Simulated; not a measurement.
## Gd6N: start and end of a relaxation

This trial cell of Gd6N was written down by chemical analogy (R-3, No. 148). Its size is a guess.

POSCAR.start

```
Gd N
1.0
     3.02500    1.74648    5.55000
    -3.02500    1.74648    5.55000
     0.00000   -3.49297    5.55000
Gd N
6 1
Direct
  0.41663 0.08333 0.75003
  0.08333 0.75003 0.41663
  0.75003 0.41663 0.08333
  0.58337 0.91667 0.24997
  0.91667 0.24997 0.58337
  0.24997 0.58337 0.91667
  0.00000 0.00000 0.00000
```

Computed with DFT PBE, scalar-relativistic, plane waves, PAW. Cutoff 420 eV, Gaussian smearing, Γ-centred meshes. Cell and atoms relax first on a coarse mesh, the cell is then made exact in the group found at 0.06 to 0.08 Å, and last on a converged mesh; the steps can't lower the symmetry of their start. Collinear spin, starting moments Gd 7.0 (×6) μB.

POSCAR.end

```
Gd N
1.0
     3.15798    1.82326    5.87326
    -3.15798    1.82326    5.87326
     0.00000   -3.64652    5.87326
Gd N
6 1
Direct
  0.39767 0.07866 0.76321
  0.07866 0.76321 0.39767
  0.76321 0.39767 0.07866
  0.60233 0.92134 0.23679
  0.92134 0.23679 0.60233
  0.23679 0.60233 0.92134
  0.00000 0.00000 0.00000
```

The symmetry stays R-3 (No. 148). The volume per atom grows by 15.3 %, from 25.1 to 29.0 Å³. The shortest distance stays 2.45 Å (Gd–N).

```
Volume per atom                          : 28.99 Å³
Density                                  : 7.84 g/cm³
Energy over the elements                 : −0.40 eV/atom
Gap on the 6×6×6 mesh of the 7-atom cell : 0 eV (a metal)
Net moment per atom                      : 6.60 μB
Moment by site                           : Gd 7.0 (×6) μB
```

The zero of energy is the elements' standard structures at the same level (N₂ as a molecule); no fitted shifts are applied. Whether it is stable depends on the other phases of the system, which aren't compared here.

The last run used collinear spin and Gaussian smearing of 0.10 eV. The 4f shell of Gd is treated without a Hubbard U, which places its levels poorly. The magnetic state reached may not be the lowest. Symmetry constrained the relaxation, so the result can be a saddle point. Site moments count only spheres around the atoms; the net moment includes the space between them.

Run times: of two of the runs behind this (PBE cell relaxation; inputs of 7 atoms), the shorter needed 1.7 min of wall time and the longer 12 min, on one thread of Intel Xeon Platinum 8259CL (Skylake/Cascade Lake). Launch command: `dft run input.yaml --threads 1 --pin off --max-ram 2560MiB --backend cpu --events-out ev --progress --plain --runs-dir out`. The hosts were shared, and the program was a development build.
